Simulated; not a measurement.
# Which arrangement of a defect in rocksalt LiF is lowest?

Calculated with an electronic-structure code (density functional theory, PAW, plane waves); no spin–orbit coupling unless a column names it. Supercell F31Li31Sc, charge +1, a = 8.015 Å, b = 8.015 Å, c = 8.015 Å, α = 90.00°, β = 90.00°, γ = 90.00°, the single k point (¼, ¼, ¼) without its symmetry partners. All starts hold the same atoms, so total energies compare directly. Each was relaxed with PBEsol in a fixed cell; other functionals are single points on PBEsol atoms.

Starts (places in fractions of the cell):
- start 1: Sc started on a Li site and a F vacancy, 2.00 Å apart on the ideal sites at (0.500, 0.500, 0.500; 0.250, 0.500, 0.500)
- start 2: Sc started on a Li site and a F vacancy, 3.47 Å apart on the ideal sites at (0.500, 0.500, 0.500; 0.250, 0.250, 0.250)
- start 3: Sc started on a Li site and a F vacancy, 4.48 Å apart on the ideal sites at (0.500, 0.500, 0.500; 0.250, 0.000, 0.500)
- start 4: Sc started on a Li site and a F vacancy, 6.01 Å apart on the ideal sites at (0.500, 0.500, 0.500; 0.250, 0.000, 0.000)

Question: Which start is likely to end lowest, and by about how much?

Answer: PBEsol: start 1, by 0.45 eV over the next; HSE06: start 1, by 0.65 eV over the next of those run.

| start | PBEsol energy above the lowest (eV) | HSE06 energy above the lowest (eV) | moment (μB; PBEsol, HSE06) | nearest atoms at the end (Å) |
| --- | --- | --- | --- | --- |
| start 1 | 0.00 | 0.00 | 0 (no spin) | F 2.02, F 2.02, F 2.02, F 2.02 |
| start 2 | 0.45 | 0.65 | 0 (no spin) | F 2.01, F 2.01, F 2.01, F 2.14 |
| start 3 | 1.23 | 1.62 | 0 (no spin)* | F 2.02, F 2.02, F 2.02, F 2.02 |
| start 4 | 1.35 | – | 0 (no spin)* | F 2.03, F 2.03, F 2.03, F 2.03 |

The functionals agree on the lowest. By HSE06 the Boltzmann weight of the second against the lowest is about 0.0005 at 1000 K, before site counts and vibrations. Two or more spare electrons ran without spin, so states with unpaired spins weren't tried; where they sit decides much of these differences. In start 4 a level is partly filled, and a lower state may exist.

* the shell looks open, and a state of higher spin may be lower.

Nearest atoms count from the first placed atom, else from the first vacant site. Each end is a point of small forces, not tested as a minimum, and a lower structure may exist that no start reached.

Wall times with 63 atoms in the input: PBEsol relaxation (4 runs), 27 to 67 s each; HSE06 single point (3 runs), 1.8 to 3 min each. They ran on 8 threads of various Arm Neoverse and Intel Xeon processors. Launch command: `dft run in.yaml --threads 8 --pin off --max-ram 13300MiB --runs-dir r --events-out ev --progress --plain`. Each time covers all that its run computed. The hosts were shared with other jobs. The program was a development build.
